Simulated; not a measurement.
The guess for Al3Cu2 was proposed by analogy with related compounds (R-3m, No. 166). Its size is a guess.

```
Al Cu
1.0
     1.34500    0.77654   11.00000
    -1.34500    0.77654   11.00000
     0.00000   -1.55307   11.00000
Al Cu
3 2
Direct
  0.20000 0.20000 0.20000
  0.80000 0.80000 0.80000
  0.00000 0.00000 0.00000
  0.60000 0.60000 0.60000
  0.40000 0.40000 0.40000
```

Level of theory: DFT PBE, scalar-relativistic, plane waves, PAW. Cutoff 420 eV, Gaussian smearing, Γ-centred meshes. Cell and atoms relax first on a coarse mesh, the cell is then made exact in the group found at 0.06 to 0.08 Å, and last on a converged mesh; the steps can't lower the symmetry of their start. No spin polarisation.

A guess keeps its type if space group and coordination stay and the shape of the cell changes little (axis ratios within about 15 %, angles within 6°); the volume may change.

**Question.** Does it keep its structure type, or change into something else?

**Answer.** It keeps its type. The symmetry stays R-3m (No. 166). The volume per atom grows by 4.3 %, from 13.8 to 14.4 Å³. The shortest distance goes from 2.69 Å (Al–Al and Cu–Cu) to 2.58 Å (Al–Cu). The ratio c/a of the conventional cell changes by a factor of 0.89. Counting neighbours within 15 % of an atom's shortest distance, the start has Al 12, Cu 12 and the end Al 12, Cu 12.

The last run used a 12×12×12 mesh for its 5-atom cell and Gaussian smearing of 0.10 eV. Symmetry constrained the relaxation, so the result can be a saddle point. Another cell of the same search, in P-3m1, lies 61 meV/atom lower, so this cell isn't the stable form at this level.

Time and hardware: 4 of the runs behind this (PBE cell relaxation; inputs of 5 atoms) needed 19 s to 2 min of wall time each, on one thread of AMD EPYC 7R43 (Zen 3). Launch command: `dft run input.yaml --threads 1 --pin off --max-ram 2560MiB --backend cpu --events-out ev --progress --plain --runs-dir out`. The hosts were shared, and the program was a development build.
